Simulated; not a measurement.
Level of theory: DFT PBE, scalar-relativistic, plane waves, PAW. Settings: cutoff 420 eV, Γ-centred meshes spaced at most about 0.3 Å⁻¹, and about 0.25 Å⁻¹ or finer for metals (2π included), Gaussian smearing. No spin polarisation.

These are static total energies at zero pressure.

Two relaxed structures of Be3GeF2:

1.

Space group R-3m:H (No. 166). a = 4.584 Å, b = 4.584 Å, c = 11.331 Å, α = 90.00°, β = 90.00°, γ = 120.00°
| atom | site | symmetry | x | y | z |
| --- | --- | --- | --- | --- | --- |
| Be | 9d | .2/m | 0.1667 | 0.8333 | 0.8333 |
| Ge | 3b | -3m | 0.6667 | 0.3333 | 0.8333 |
| F | 6c | 3m | 0.0000 | 0.0000 | 0.7095 |

2.

Space group P4/mmm (No. 123). a = 3.602 Å, b = 3.602 Å, c = 5.128 Å, α = 90.00°, β = 90.00°, γ = 90.00°
```json
{"atom": "Be", "site": "1d", "symmetry": "4/mmm", "x": "0.5000", "y": "0.5000", "z": "0.5000"}
{"atom": "Be", "site": "1b", "symmetry": "4/mmm", "x": "0.0000", "y": "0.0000", "z": "0.5000"}
{"atom": "Be", "site": "1c", "symmetry": "4/mmm", "x": "0.5000", "y": "0.5000", "z": "0.0000"}
{"atom": "Ge", "site": "1a", "symmetry": "4/mmm", "x": "0.0000", "y": "0.0000", "z": "0.0000"}
{"atom": "F", "site": "2e", "symmetry": "mmm.", "x": "0.5000", "y": "0.0000", "z": "0.5000"}
```

Task: Which form is favoured at zero pressure, and by what margin per atom?

Result: Cell 1 is lower, by 242 meV/atom. Cell 1 has space group R-3m (No. 166), 11.5 Å³/atom and no gap on its mesh; cell 2 has space group P4/mmm (No. 123), 11.1 Å³/atom and no gap. The shortest distance is 1.93 Å (Be–F) in cell 1 and 1.80 Å (Be–F) in cell 2. The lower one is the more open, so pressure narrows the difference. In cell 1, Be is surrounded by 2 F at 1.93 Å, 4 Be at 2.29 Å and 2 Ge at 2.29 Å; around Ge lie 6 Be at 2.29 Å, 2 F at 2.37 Å and 6 F at 3.00 Å; F has 3 Be at 1.93 Å, 1 Ge at 2.37 Å, 3 F at 2.82 Å and 3 Ge at 3.00 Å. In cell 2, Be on its first site has 4 F at 1.80 Å and 6 Be at 2.55–2.56 Å; around Ge lie 6 Be at 2.55–2.56 Å; around F lie 4 Be at 1.80 Å; 2 more sites not described. Both come from invented guesses.

The zero gap of P4/mmm may come from the functional, which often closes small gaps. Cells relaxed within their symmetry can be saddle points.
